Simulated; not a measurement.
PdS, 2 atoms in the cell. It takes space group F-43m (No. 216, cubic). The conventional cell has a = 5.922 Å, b = 5.922 Å, c = 5.922 Å, α = 90.00°, β = 90.00°, γ = 90.00°. Pd (site symmetry -43m) has 4 S at 2.56 Å as nearest neighbours. S (site symmetry -43m) is surrounded by 4 Pd at 2.56 Å. Measurements of this composition are mostly on another form, of space group No. 84.

```yaml
Program: an electronic-structure code
Task: band structure
Functional: RPBE
Potentials_or_basis: built-in PAW
Cutoff: "420 eV (not typed: the program's choice for these potentials)"
k_mesh: 5 × 5 × 5
Occupations: fermi-dirac, width 0.05 eV
Spin: no spin polarisation
Path: "[[\"G\", \"X\", \"W\", \"K\", \"G\", \"L\", \"U\", \"W\", \"L\", \"K\"], [\"U\", \"X\"]]"
Points_for_each_segment_of_the_path: 14
```

Potentials or basis: built-in PAW.

Run with:

```sh
$ dft run input.yaml --threads 2 --pin off --max-ram 5632MiB --backend cpu --events-out ev --progress --plain --runs-dir out
```

Hardware: 2 threads of Arm Neoverse V1, with other jobs on the host.

Q: Estimate the wall time of this run.

A: Wall time 3 s on 2 threads of Arm Neoverse V1, with other jobs on the host, peak memory 0.33 GiB. Counts: scf iterations 7, plane waves 965, k points 10, bands 18.
